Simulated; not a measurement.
RhO2:

```
Rh O
1.0
     0.00000    2.39676    2.39676
     2.39676    0.00000    2.39676
     2.39676    2.39676    0.00000
Rh O
1 2
Direct
  0.00000 0.00000 0.00000
  0.25000 0.25000 0.25000
  0.75000 0.75000 0.75000
```

The cell comes from a database or a generator and needn't be the stable form of this composition.

```yaml
Program: an electronic-structure code
Task: relaxation of cell and atoms
Functional: PBE
Potentials_or_basis: built-in PAW
Cutoff: "420 eV (not typed: the program's choice for these potentials)"
k_mesh: 7 × 7 × 7
Occupations: fermi-dirac, width 0.05 eV
Spin: spin-orbit coupling, no magnetisation
```

At the start: volume 9.18 Å³/atom.

**Question.** How do energy, volume and symmetry change on relaxing?

**Answer.** It ends after 9 steps and the volume is 9.87 Å³/atom (+7.6 %); space group Fm-3m (No. 225, to 0.05 Å).

The path:
| step | energy change (eV) | largest force (eV/Å) | volume (Å³) |
| --- | --- | --- | --- |
| 1 | 0.0000 | 0.0000 | 27.54 |
| 2 | -0.1127 | 0.0000 | 29.13 |
| 3 | -0.1153 | 0.0000 | 29.48 |
| 4 | -0.1151 | 0.0000 | 29.52 |
| 5 | -0.1314 | 0.0000 | 29.52 |
| 6 | -0.1312 | 0.0000 | 29.61 |
| 7 | -0.1321 | 0.0000 | 29.61 |
| 8 | -0.1321 | 0.0000 | 29.62 |
| 9 | -0.1321 | 0.0000 | 29.62 |

Final structure:
```xyz
3
Lattice="0.0000 2.4558 2.4558 2.4558 0.0000 2.4558 2.4558 2.4558 0.0000" Properties=species:S:1:pos:R:3 pbc="T T T"
Rh    0.0000    0.0000    0.0000
O     1.2279    1.2279    1.2279
O     3.6836    3.6836    3.6836
```

Caveat: the plane-wave basis is chosen anew once the cell has moved, so the energies of steps on either side of that aren't comparable; the pressure holds a Pulay correction of +0.8 GPa for the finite cutoff.

The PBE cell relaxation with spin-orbit coupling behind this (3 atoms in its input) took 16 s of wall time on 2 threads of Arm Neoverse V2, with a peak memory of 0.39 GiB. The command was `dft run input.yaml --threads 2 --pin off --max-ram 5632MiB --backend cpu --events-out ev --progress --plain --runs-dir out`. The host was shared, so the time is rough. The program was a development build.
